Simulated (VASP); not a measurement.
# Si3N4 (P31c) in VASP: notebook, part 2 of 2

VASP 6.6.1. The steps go on from the part before.

## (3) Electric field gradients, PBE

INCAR

```
PREC = Accurate
ENCUT = 520
EDIFF = 1E-8
ISMEAR = -1
SIGMA = 0.02
LREAL = Auto
LASPH = T
NELM = 80
ALGO = Normal
ISIF = 2
LWAVE = F
LCHARG = F
GGA = PE
LEFG = T
NBANDS = 84
```

KPOINTS

```
regular mesh
0
Gamma
  4 4 5
```

POSCAR

```
Si3N4
1.0
    7.7660000000      0.0000000000      0.0000000000
   -3.8830000000      6.7255532858      0.0000000000
    0.0000000000      0.0000000000      5.6297000000
Si N
12 16
Direct
    0.0823510924      0.5118451612      0.6788737547
    0.4881548388      0.5705059311      0.6788737547
    0.4294940689      0.9176489076      0.6788737547
    0.5118451612      0.0823510924      0.1788737547
    0.5705059311      0.4881548388      0.1788737547
    0.9176489076      0.4294940689      0.1788737547
    0.2536058694      0.1677385071      0.4718669211
    0.8322614929      0.0858673623      0.4718669211
    0.9141326377      0.7463941306      0.4718669211
    0.1677385071      0.2536058694      0.9718669211
    0.0858673623      0.8322614929      0.9718669211
    0.7463941306      0.9141326377      0.9718669211
    0.0000000000      0.0000000000      0.4730828359
    0.0000000000      0.0000000000     -0.0269171641
    0.3333333333      0.6666666667      0.6208262371
    0.6666666667      0.3333333333      0.1208262371
    0.6559196092      0.6100607857      0.4519073569
    0.3899392143      0.0458588236      0.4519073569
    0.9541411764      0.3440803908      0.4519073569
    0.6100607857      0.6559196092      0.9519073569
    0.0458588236      0.3899392143      0.9519073569
    0.3440803908      0.9541411764      0.9519073569
    0.3161504147      0.3186687049      0.7187822762
    0.6813312951      0.9974817098      0.7187822762
    0.0025182902      0.6838495853      0.7187822762
    0.3186687049      0.3161504147      0.2187822762
    0.9974817098      0.6813312951      0.2187822762
    0.6838495853      0.0025182902      0.2187822762
```

Potentials or basis: VASP PAW PBE potentials, release 64 (Si, N).

The run is started by

```console
$ cat potpaw_PBE.64/Si/POTCAR potpaw_PBE.64/N/POTCAR > POTCAR
$ mpirun -np 1 vasp_std > vasp.out
```

OUTCAR:

```text
PREC = Accurate
   ENCUT = 520
   EDIFF = 1E-8
   ISMEAR = -1
   LREAL = Auto
   LASPH = T
   NELM = 80
   ISIF = 2
   GGA = PE

 ion  position               nearest neighbor table
   1  0.082  0.512  0.679-  15 1.73  19 1.74  25 1.75  21 1.75  10 2.92   2 2.95   3 2.95   9 2.96
                            11 2.97   6 3.02   6 3.02   8 3.11
   2  0.488  0.571  0.679-  15 1.73  17 1.74  23 1.75  20 1.75  12 2.92   1 2.95   3 2.95   7 2.96
                            10 2.97   5 3.02   5 3.02   9 3.11
   3  0.429  0.918  0.679-  15 1.73  18 1.74  24 1.75  22 1.75  11 2.92   2 2.95   1 2.95   8 2.96
                            12 2.97   4 3.02   4 3.02   7 3.11
   4  0.512  0.082  0.179-  16 1.73  22 1.74  28 1.75  18 1.75   7 2.92   6 2.95   5 2.95  12 2.96
                             8 2.97   3 3.02   3 3.02  11 3.11
   5  0.571  0.488  0.179-  16 1.73  20 1.74  26 1.75  17 1.75   9 2.92   6 2.95   4 2.95  10 2.96
                             7 2.97   2 3.02   2 3.02  12 3.11
   6  0.918  0.429  0.179-  16 1.73  21 1.74  27 1.75  19 1.75   8 2.92   5 2.95   4 2.95  11 2.96
                             9 2.97   1 3.02   1 3.02  10 3.11
   7  0.254  0.168  0.472-  23 1.72  13 1.74  26 1.74  18 1.74   4 2.92   2 2.96   5 2.97   8 3.01
                             9 3.01  10 3.04  10 3.04   3 3.11
   8  0.832  0.086  0.472-  24 1.72  13 1.74  28 1.74  19 1.74   6 2.92   3 2.96   4 2.97   7 3.01
                             9 3.01  12 3.04  12 3.04   1 3.11
   9  0.914  0.746  0.472-  25 1.72  13 1.74  27 1.74  17 1.74   5 2.92   1 2.96   6 2.97   8 3.01
[... 9 lines left out ...]
  15  0.333  0.667  0.621-   3 1.73   1 1.73   2 1.73
  16  0.667  0.333  0.121-   6 1.73   4 1.73   5 1.73
  17  0.656  0.610  0.452-   2 1.74   9 1.74   5 1.75
  18  0.390  0.046  0.452-   3 1.74   7 1.74   4 1.75
[... 8 lines left out ...]
  27  0.997  0.681  0.219-  11 1.72   9 1.74   6 1.75
  28  0.684  0.003  0.219-  12 1.72   8 1.74   4 1.75

  LATTYP: Found a hexagonal cell.
 ALAT       =     7.7660000000
 C/A-ratio  =     0.7249163018

  Lattice vectors:

 A1 = (   7.7660000000,   0.0000000000,   0.0000000000)
 A2 = (  -3.8830000000,   6.7255532858,   0.0000000000)
 A3 = (   0.0000000000,   0.0000000000,   5.6297000000)

Analysis of symmetry for initial positions (statically):
=====================================================================
 Subroutine PRICEL returns:
 Original cell was already a primitive cell.

 Routine SETGRP: Setting up the symmetry group for a
 hexagonal supercell.

 Subroutine GETGRP returns: Found  6 space group operations
 (whereof  3 operations were pure point group operations)
 out of a pool of 24 trial point group operations.

The static configuration has the point symmetry C_3 .
 The point group associated with its full space group is C_3v.

Analysis of symmetry for dynamics (positions and initial velocities):
=====================================================================
 Subroutine PRICEL returns:
 Original cell was already a primitive cell.

 Routine SETGRP: Setting up the symmetry group for a
 hexagonal supercell.

 Subroutine GETGRP returns: Found  6 space group operations
 (whereof  3 operations were pure point group operations)
 out of a pool of 24 trial point group operations.
[... 179 lines left out ...]
   NGX = 29   NGY = 29   NGZ = 21

 number of electron     127.9999995 magnetization

 Free energy of the ion-electron system (eV)
  ---------------------------------------------------
  ext. energy  EPLUGINS =         0.00000000
  ---------------------------------------------------
  free energy    TOTEN  =      -229.03071716 eV

  energy without entropy =     -229.03071716  energy(sigma->0) =     -229.03071716

 E-fermi :   6.8948     XC(G=0): -10.7580

 val. band max:        6.4406903249   @ k =   0.5000   0.0000   0.0000
 cond. band min:      11.1265292038   @ k =   0.0000   0.0000   0.0000
 fundamental gap:      4.6858388789
 Fermi energy:         6.8947541587

 k-point     1 :       0.0000    0.0000    0.0000
  band No.  band energies     occupation
      1     -11.6140      2.00000
      2     -10.0497      2.00000
      3     -10.0497      2.00000
      4      -9.5857      2.00000
      5      -9.5857      2.00000
      6      -9.5230      2.00000
[... 1095 lines left out ...]
     75      13.2811      0.00000
     76      13.5941      0.00000
 [bands above 76 left out]

------------------------ aborting loop because EDIFF is reached ----------------------------------------

  FORCE on cell =-STRESS in cart. coord.  units (eV):
  Direction    XX          YY          ZZ          XY          YZ          ZX
  --------------------------------------------------------------------------------------
  -------------------------------------------------------------------------------------
  Total        6.7565690      6.7565690      6.8478396      0.0000000      0.0000000      0.0000000
  in kB       36.8151132     36.8151132     37.3124273      0.0000000      0.0000000      0.0000000
  external PRESSURE =      36.9808846 kB  Pullay stress =       0.0000000 kB

 VOLUME and BASIS-vectors are now :
 -----------------------------------------------------------------------------
  energy-cutoff  :      520.00
  volume of cell :      294.04
      direct lattice vectors                 reciprocal lattice vectors
     7.766000000  0.000000000  0.000000000     0.128766418  0.074343326  0.000000000
    -3.883000000  6.725553286  0.000000000     0.000000000  0.148686652  0.000000000
     0.000000000  0.000000000  5.629700000     0.000000000  0.000000000  0.177629359

 POSITION                                       TOTAL-FORCE (eV/Angst)
 -----------------------------------------------------------------------------------
     -1.34796      3.44244      3.82186        -0.014862     -0.011063      0.002931
      1.57574      3.83697      3.82186         0.017012     -0.007339      0.002931
     -0.22778      6.17170      3.82186        -0.002150      0.018402      0.002931
      3.65522      0.55386      1.00701        -0.002150     -0.018402      0.002931
      2.53504      3.28311      1.00701        -0.014862      0.011063      0.002931
      5.45874      2.88859      1.00701         0.017012      0.007339      0.002931
[... 20 lines left out ...]
      5.10083      4.58233      1.23168        -0.023621     -0.003331      0.005421
      5.30100      0.01694      1.23168         0.008926      0.022122      0.005421
 -----------------------------------------------------------------------------------
    total drift:                                0.000001      0.000002      0.016439

  FREE ENERGIE OF THE ION-ELECTRON SYSTEM (eV)
  ---------------------------------------------------
  free  energy   TOTEN  =      -229.0307171599 eV

  energy  without entropy=     -229.0307171599  energy(sigma->0) =     -229.03071716

 Electric field gradients (V/A^2)
---------------------------------------------------------------------
 ion       V_xx      V_yy      V_zz      V_xy      V_xz      V_yz
---------------------------------------------------------------------
   1       5.659    -6.325     0.665   -12.236     1.289    -4.866
   2     -13.926    13.260     0.665     0.929     3.570     3.549
   3       7.268    -7.934     0.665    11.307    -4.859     1.317
   4       7.268    -7.933     0.665   -11.307    -4.859    -1.317
   5       5.659    -6.325     0.665    12.236     1.289     4.866
   6     -13.926    13.260     0.665    -0.929     3.570    -3.549
[... 20 lines left out ...]
  27     -26.410    13.315    13.095   -15.417   -22.052    -6.411
  28      16.735   -29.830    13.095    -9.494     5.474    22.303
---------------------------------------------------------------------

 Electric field gradients after diagonalization (V/A^2)
 (convention: |V_zz| > |V_xx| > |V_yy|)
----------------------------------------------------------------------
 ion       V_xx      V_yy      V_zz     asymmetry (V_yy - V_xx)/ V_zz
----------------------------------------------------------------------
   1      14.310     0.443   -14.753       0.940
   2      14.310     0.443   -14.752       0.940
   3      14.310     0.443   -14.752       0.940
   4      14.310     0.443   -14.753       0.940
   5      14.310     0.443   -14.752       0.940
   6      14.310     0.443   -14.752       0.940
[... 20 lines left out ...]
  27      22.986    18.373   -41.358       0.112
  28      22.986    18.373   -41.359       0.112
----------------------------------------------------------------------

           NMR quadrupolar parameters

 Cq : quadrupolar parameter    Cq=e*Q*V_zz/h
 eta: asymmetry parameters     (V_yy - V_xx)/ V_zz
 Q  : nuclear electric quadrupole moment in mb (millibarn)
----------------------------------------------------------------------
 ion       Cq(MHz)       eta       Q (mb)
----------------------------------------------------------------------
   1      -0.036       0.940       1.000
   2      -0.036       0.940       1.000
   3      -0.036       0.940       1.000
   4      -0.036       0.940       1.000
   5      -0.036       0.940       1.000
   6      -0.036       0.940       1.000
[... 20 lines left out ...]
  27      -0.100       0.112       1.000
  28      -0.100       0.112       1.000
----------------------------------------------------------------------
```

Wall time 6.6 min (1 thread of Intel Xeon 6975P-C (Granite Rapids), shared host); peak memory 0.48 GiB.

Results:

| Property | Result |
| --- | --- |
| Free energy | -229.0307 eV |
| Pressure | 3.7 GPa |
| Largest force | 0.024 eV/Å |
| Band gap on the k mesh | 4.69 eV, indirect (least direct gap 4.74 eV) |

Forces on the atoms (eV/Å):
```
Si  -0.015 -0.011  0.003
Si   0.017 -0.007  0.003
Si  -0.002  0.018  0.003
Si  -0.002 -0.018  0.003
Si  -0.015  0.011  0.003
Si   0.017  0.007  0.003
Si  -0.011 -0.009  0.008
Si   0.014 -0.005  0.008
Si  -0.003  0.014  0.008
Si  -0.003 -0.014  0.008
Si  -0.011  0.009  0.008
Si   0.014  0.005  0.008
N    0.000  0.000 -0.008
N    0.000  0.000 -0.008
N    0.000  0.000  0.001
N    0.000  0.000  0.001
N   -0.015  0.002 -0.014
N    0.005 -0.014 -0.014
N    0.009  0.012 -0.014
N    0.009 -0.012 -0.014
N   -0.015 -0.002 -0.014
N    0.005  0.014 -0.014
N   -0.024  0.003  0.005
N    0.009 -0.022  0.005
N    0.015  0.019  0.005
N    0.015 -0.019  0.005
N   -0.024 -0.003  0.005
N    0.009  0.022  0.005
```

Electric field gradients, principal values (V/Å²):
| atom | Vxx | Vyy | Vzz |
| --- | --- | --- | --- |
| 1 Si | 0.443 | 14.310 | -14.753 |
| 2 Si | 0.443 | 14.310 | -14.752 |
| 3 Si | 0.443 | 14.310 | -14.752 |
| 4 Si | 0.443 | 14.310 | -14.753 |
| 5 Si | 0.443 | 14.310 | -14.752 |
| 6 Si | 0.443 | 14.310 | -14.752 |
| 7 Si | -1.312 | -7.445 | 8.757 |
| 8 Si | -1.312 | -7.445 | 8.757 |
| 9 Si | -1.311 | -7.445 | 8.757 |
| 10 Si | -1.312 | -7.445 | 8.757 |
| 11 Si | -1.312 | -7.445 | 8.757 |
| 12 Si | -1.311 | -7.445 | 8.757 |
| 13 N | 26.340 | 26.341 | -52.681 |
| 14 N | 26.340 | 26.341 | -52.681 |
| 15 N | 17.783 | 17.784 | -35.566 |
| 16 N | 17.783 | 17.784 | -35.566 |
| 17 N | 19.039 | 24.085 | -43.124 |
| 18 N | 19.040 | 24.085 | -43.125 |
| 19 N | 19.039 | 24.085 | -43.124 |
| 20 N | 19.039 | 24.085 | -43.124 |
| 21 N | 19.040 | 24.085 | -43.125 |
| 22 N | 19.039 | 24.085 | -43.124 |
| 23 N | 18.372 | 22.986 | -41.358 |
| 24 N | 18.373 | 22.986 | -41.358 |
| 25 N | 18.373 | 22.986 | -41.359 |
| 26 N | 18.372 | 22.986 | -41.358 |
| 27 N | 18.373 | 22.986 | -41.358 |
| 28 N | 18.373 | 22.986 | -41.359 |

Caveat: an odd mesh through Γ misses points on the zone boundary, where band edges often lie.
